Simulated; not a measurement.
Level of theory: DFT PBE, scalar-relativistic, plane waves, PAW, and for the lanthanide a 4f-in-core norm-conserving potential. Settings: cutoff 690 eV, Γ-centred meshes spaced at most about 0.3 Å⁻¹, and about 0.25 Å⁻¹ or finer for metals (2π included), Gaussian smearing. No spin polarisation.

These are static total energies at zero pressure.

Two relaxed structures of Tb3SiTe:

A.

```cif
data_structure
_symmetry_space_group_name_H-M 'P4mm'
_symmetry_Int_Tables_number 99
_cell_length_a 5.3791
_cell_length_b 5.3791
_cell_length_c 5.6398
_cell_angle_alpha 90.000
_cell_angle_beta 90.000
_cell_angle_gamma 90.000
_cell_volume 163.19
loop_
_atom_site_label
_atom_site_type_symbol
_atom_site_symmetry_multiplicity
_atom_site_Wyckoff_symbol
_atom_site_fract_x
_atom_site_fract_y
_atom_site_fract_z
_atom_site_occupancy
Tb1 Tb 1 b 0.50000 0.50000 0.74873 1
Tb2 Tb 2 c 0.50000 0.00000 0.33584 1
Si1 Si 1 b 0.50000 0.50000 0.23341 1
Te1 Te 1 a 0.00000 0.00000 0.63881 1
```

B.

```cif
data_structure
_symmetry_space_group_name_H-M 'Pm-3m'
_symmetry_Int_Tables_number 221
_cell_length_a 5.3652
_cell_length_b 5.3652
_cell_length_c 5.3652
_cell_angle_alpha 90.000
_cell_angle_beta 90.000
_cell_angle_gamma 90.000
_cell_volume 154.44
loop_
_atom_site_label
_atom_site_type_symbol
_atom_site_symmetry_multiplicity
_atom_site_Wyckoff_symbol
_atom_site_fract_x
_atom_site_fract_y
_atom_site_fract_z
_atom_site_occupancy
Tb1 Tb 3 c 0.50000 0.00000 0.50000 1
Si1 Si 1 b 0.50000 0.50000 0.50000 1
Te1 Te 1 a 0.00000 0.00000 0.00000 1
```

**Question.** Which form is favoured at zero pressure, and by what margin per atom?

**Answer.** A is lower, by 69 meV/atom. A has space group P4mm (No. 99), 32.6 Å³/atom and no gap on its mesh; B has the antiperovskite type, space group Pm-3m (No. 221), 30.9 Å³/atom and no gap. Counting Si or Te atoms around Tb (for each partner element, those within 1.25 times its shortest distance or 1.15 times the sum of covalent radii, where it is the nearest in units of that sum or under 1.3; a plus sign parts groups by distance over the sum of covalent radii; a slash parts the counts of unlike sites), A has Tb 4/2+4 and B has Tb 2+4. The lower one is the more open, so pressure narrows the difference. In A, Tb on a site of symmetry 4mm has 1 Si at 2.73 Å, 1 Si at 2.91 Å, 4 Tb at 3.56 Å and 4 Te at 3.85 Å; around Si lie 6 Tb at 2.73–2.91 Å; around Te lie 4 Tb at 3.19 Å; 1 more site not described. In B, around Tb lie 2 Si at 2.68 Å, 4 Te at 3.79 Å and 8 Tb at 3.79 Å; Si has 6 Tb at 2.68 Å; Te has 12 Tb at 3.79 Å. Both come from invented guesses.

Spin–orbit coupling, which can matter for Te, is left out. Cells relaxed within their symmetry can be saddle points.

The lanthanide is trivalent by construction, without f bands, f moments or other valences.
